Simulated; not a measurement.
## Cd started on a Ta site in cubic perovskite KTaO3, 40 atoms, charge −1

All numbers come from an electronic-structure code (PAW, plane waves, no spin–orbit coupling) at the single k point (¼, ¼, ¼) without its symmetry partners. The atoms were relaxed with PBEsol in a fixed cell; other functionals are single points on those atoms unless said otherwise. The valence top and gap of the host come from its small cell on a dense mesh, with the band extrema sought between the mesh points, lined up by the mean potential, PBEsol gap 2.13 eV, r²SCAN gap 2.63 eV. The charge correction uses an assumed dielectric constant of 200.

Relaxed structure:

```cif
data_structure
_symmetry_space_group_name_H-M 'P 1'
_symmetry_Int_Tables_number 1
_cell_length_a 7.9709
_cell_length_b 7.9709
_cell_length_c 7.9709
_cell_angle_alpha 90.000
_cell_angle_beta 90.000
_cell_angle_gamma 90.000
_cell_volume 506.43
loop_
_atom_site_label
_atom_site_type_symbol
_atom_site_fract_x
_atom_site_fract_y
_atom_site_fract_z
_atom_site_occupancy
K1 K 0.00320 0.00224 0.00214 1
K2 K 0.00332 0.00230 0.49695 1
K3 K 0.00331 0.49705 0.00221 1
K4 K 0.00350 0.49730 0.49722 1
K5 K 0.49806 0.00232 0.00221 1
K6 K 0.49825 0.00257 0.49721 1
K7 K 0.49824 0.49730 0.00246 1
K8 K 0.49837 0.49739 0.49729 1
Cd1 Cd 0.25078 0.24987 0.24970 1
Ta1 Ta 0.25069 0.24977 0.74970 1
Ta2 Ta 0.25083 0.74987 0.24970 1
Ta3 Ta 0.25071 0.74980 0.74970 1
Ta4 Ta 0.75078 0.24982 0.24967 1
Ta5 Ta 0.75072 0.24967 0.74968 1
Ta6 Ta 0.75081 0.74983 0.24970 1
Ta7 Ta 0.75071 0.74969 0.74971 1
O1 O 0.24916 0.24857 0.98753 1
O2 O 0.25244 0.25139 0.51188 1
O3 O 0.25077 0.74937 0.99793 1
O4 O 0.25079 0.75043 0.50148 1
O5 O 0.75015 0.24990 0.99791 1
O6 O 0.75140 0.24975 0.50149 1
O7 O 0.75077 0.74978 0.99920 1
O8 O 0.75078 0.74995 0.50025 1
O9 O 0.98859 0.24819 0.24797 1
O10 O 0.99900 0.24993 0.74916 1
O11 O 0.99896 0.74935 0.24973 1
O12 O 0.00026 0.74985 0.74969 1
O13 O 0.51296 0.25172 0.25146 1
O14 O 0.50257 0.24986 0.75024 1
O15 O 0.50255 0.75044 0.24970 1
O16 O 0.50133 0.74996 0.74977 1
O17 O 0.24904 0.98771 0.24820 1
O18 O 0.25075 0.99813 0.74922 1
O19 O 0.25232 0.51207 0.25117 1
O20 O 0.25081 0.50167 0.75019 1
O21 O 0.75011 0.99810 0.24965 1
O22 O 0.75082 0.99933 0.74979 1
O23 O 0.75139 0.50168 0.24976 1
O24 O 0.75080 0.50038 0.74967 1
```

Chemical potentials μ are those of reference phases of the elements at zero temperature by the same functional (the usual solids, diamond for C, grey Sn, and the molecules H2, N2, O2, F2, Cl2, Br2 and S8).

| functional | E(defect) − E(host) − Σ nμ + q·E_VBM (eV) | monopole (eV) | alignment (eV) | formation energy at E_F = VBM (eV) | moment (μB) | wall time, shared host |
| --- | --- | --- | --- | --- | --- | --- |
| PBEsol | 12.24 | 0.01 | 0.08 | 12.33 | 2.0 | 4.8 s on NVIDIA GB200 (relaxation) |
| r²SCAN | 12.95 | 0.01 | 0.08 | 13.04 | 2.0 | 4.1 s on NVIDIA GB200 |

(1) How does the monopole term follow by hand for this cubic cell?

r²SCAN one-electron levels near the gap (the ten most localised at most), from the host's valence top, not corrected for the charge's images:

```csv
level (eV),spin,filling,atoms sharing it,element of the atom with most weight
-0.28,down,1.00,14.5,spread
-0.28,down,1.00,14.6,spread
-0.26,up,1.00,19.4,spread
-0.26,up,1.00,19.5,spread
-0.21,down,1.00,18.2,spread
-0.16,down,1.00,17.2,spread
-0.16,down,1.00,17.2,spread
-0.08,down,1.00,20.0,spread
0.40,down,0.00,6.6,O
0.40,down,0.00,6.6,O
```

The charge may sit partly in a band of the host, at the cell's one k point and not at the band edge; then the formation energy is too high and the charge correction doesn't apply as it stands.

PBEsol tends to spread a hole over several anions where a hybrid would trap it on one, and single points on PBEsol atoms lack that distortion.

All elements are taken at their own reference at once; growth conditions shift these energies, within the limits that competing phases set.

The ideal cubic host may itself distort, and that gain is in these energies.

One k point and a cell of this size can leave errors of several tenths of an eV in such numbers.

Results:

(1) q²·α·e²/(4πε₀)/(2εL) with the Madelung constant α = 2.837 and e²/4πε₀ = 14.40 eV·Å: 1 × 2.837 × 14.40 / (2 × 200 × 7.971) = 0.01 eV.
